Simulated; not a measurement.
Structure: LaScN₂ as one 8-atom ordering (P3m1) on the wurtzite lattice (it has left that coordination), at its r2SCAN minimum. Sc has 4 N at 2.00–2.26 Å; La has 4 N at 2.32–2.62 Å; Sc has 5 N at 2.07–2.39 Å; La has 4 N at 2.34–2.59 Å; N has 4 Sc at 2.00–2.26 Å; N has 4 La at 2.34–2.62 Å; N has 1 Sc at 2.07 Å and 3 La at 2.32 Å; N has 4 Sc at 2.26–2.39 Å and 1 La at 2.59 Å.

Space group P3m1 (No. 156). a = 3.897 Å, b = 3.897 Å, c = 10.886 Å, α = 90.00°, β = 90.00°, γ = 120.00°
```tsv
atom	site	symmetry	x	y	z
Sc	1b	3m.	0.3333	0.6667	0.0168
La	1b	3m.	0.3333	0.6667	0.4589
Sc	1c	3m.	0.6667	0.3333	0.2154
La	1c	3m.	0.6667	0.3333	0.7577
N	1b	3m.	0.3333	0.6667	0.2005
N	1b	3m.	0.3333	0.6667	0.6991
N	1c	3m.	0.6667	0.3333	0.4058
N	1c	3m.	0.6667	0.3333	0.9957
```

The questions ask for values computed with a plane-wave code on this geometry. These are computed values for a non-magnetic cell that may be hypothetical; none is a measurement.

Q: What gap does PBE give, and where are the band edges?

A: PBE gives an indirect gap of 1.64 eV, from K to Γ; the least direct gap is 1.81 eV at K.

Q: Estimate the gap with PBE+SOC on 12×12×2.

A: With PBE+SOC the valence top lies at K and the conduction bottom at Γ, 1.64 eV higher; the smallest vertical gap, at K, is 1.79 eV. The gap differs by 0.00 eV from PBE's.

Q: Estimate the gap with r2SCAN on 12×12×2.

A: The r2SCAN gap is indirect, 1.97 eV (K to Γ), below the direct gap of 2.07 eV at K. The gap differs by +0.33 eV from PBE's.

Q: Estimate the gap with HSE06 on 6×6×2.

A: With HSE06 the valence top lies at K and the conduction bottom at Γ, 2.64 eV higher; the smallest vertical gap, at K, is 2.79 eV. The gap differs by +1.00 eV from PBE's.

Q: What does PBE0 give for the gap (6×6×2 mesh)?

A: PBE0 gives an indirect gap of 3.33 eV, from K to Γ; the least direct gap is 3.50 eV at K. The gap differs by +1.69 eV from PBE's.

Q: How strongly does the crystal screen a field with clamped ions (r2SCAN)?

A: ε∞: 6.64 along x and y, 6.71 along z. Born charges, averaged over directions: Sc +2.81 to +3.03, La +3.62 to +3.90, N -3.80 to -2.89 e. The program notes that the ground state's band table doesn't vouch for all the bands that the response reads.

Only the levels marked +SOC include spin-orbit coupling.

The meshes of the hybrids are coarse, so their gaps aren't converged to the digits shown.

Run times: 8 timed runs behind this (inputs of 8 atoms) needed 18 to 94 s of wall time each (median 66 s), on 2 threads of AMD EPYC 7R13 (Zen 3), plus one NVIDIA H100 GPU for 4 of the runs. Among them: PBE band structure, 18 s on 2 threads; r2SCAN single point, 20 s on 2 threads; PBE relaxation, 64 s on 2 threads; HSE06 single point, 68 s on one NVIDIA H100 GPU, with 2 threads; PBE0 single point, 71 s on one NVIDIA H100 GPU, with 2 threads; r2SCAN relaxation, 94 s on 2 threads. Launch command of the longest: `dft run input.yaml --threads 2 --pin off --max-ram 20275MiB --backend cpu --events-out ev --progress --plain --runs-dir out`. Each time covers all that its run computed. The hosts were shared, so the times are rough. The program was a development build.
